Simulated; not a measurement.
# MgZnO2: the cost of one run

Program: an electronic-structure code. Level of theory: DFT PBE, scalar-relativistic, plane waves, PAW. These are calculated values, not measurements.

16 further runs of the same task are left out: 16 set aside as unsound or not needed.

## (1) The starting structure

Symmetry: P3m1, No. 156, trigonal system. The conventional cell has a = 3.298 Å, b = 3.298 Å, c = 5.203 Å, α = 90.00°, β = 90.00°, γ = 120.00°. Mg (site symmetry 3m) has 4 O at 1.99 to 2.01 Å as nearest neighbours. Zn (site symmetry 3m) has 4 O at 2.00 to 2.01 Å as nearest neighbours. Around O (site symmetry 3m) lie 1 Mg at 2.01 Å and 3 Zn at 2.01 Å. O (site symmetry 3m) is surrounded by 3 Mg at 1.99 Å and 1 Zn at 2.00 Å.

As a file:

```xyz
4
Lattice="3.2983 0.0000 0.0000 -1.6491 2.8564 0.0000 0.0000 0.0000 5.2030" Properties=species:S:1:pos:R:3 pbc="T T T"
Mg    0.0000    1.9042    2.5851
Zn    1.6491    0.9521    0.0195
O     0.0000    1.9042    4.5911
O     1.6491    0.9521    2.0239
```

It goes back to an entry of the Materials Project, which need not be the stable form.

It is the result of an earlier relaxation at this level (volume 12.25 Å³/atom; gap on the mesh: 1.74 eV).

## (2) The scan

Atoms count from 1 in the order of the input.

The energy is mapped over a free internal coordinate and the cell.

The axes are (1) shift of O4 along [0 0 1], its symmetry partners moved as symmetry demands (measured in the relaxed cell): 7 values from −0.238 Å; (2) c/a of the conventional cell at fixed volume: 7 values from 1.372 to 1.783.

Nothing else is relaxed (all other coordinates fixed). Energies count from the relaxed crystal. Points are written as (first, second).

## (3) The run at (−0.238 Å, 1.372)

input.yaml reads:

```yaml
crystal:
  lattice:
    - [3.4549816297, 0.0, 0.0]
    - [-1.7274908148, 2.992101861, 0.0]
    - [0.0, 0.0, 4.7416167887]
  atoms:
    - { symbol: Mg, position: [0.3333333333, 0.6666666667, 0.4968516778] }
    - { symbol: Zn, position: [0.6666666667, 0.3333333333, 0.0037502619] }
    - { symbol: O, position: [0.3333333333, 0.6666666667, 0.8823990445] }
    - { symbol: O, position: [0.6666666667, 0.3333333333, 0.3432557806] }
basis:
  ecutwfc: 520.0
kpoints:
  mp_grid: { grid: [9, 9, 6] }
hamiltonian:
  xc: pbe
scf:
  occupations: { method: gaussian, width: 0.05 }
output:
  forces: true
  stress: true
  eigenvalues: true
  write_density: true
  write_potential: true
  elf: true
  volumetric_format: npy
```

Command:

```sh
dft run input.yaml --threads 1 --pin off --max-ram 2048MiB --backend cpu --events-out ev --progress --plain --runs-dir out
```

Q: Estimate wall time and peak memory on 1 thread of AMD EPYC 7R43 (Zen 3), shared host.

About 17 s, with a peak of 0.43 GiB.
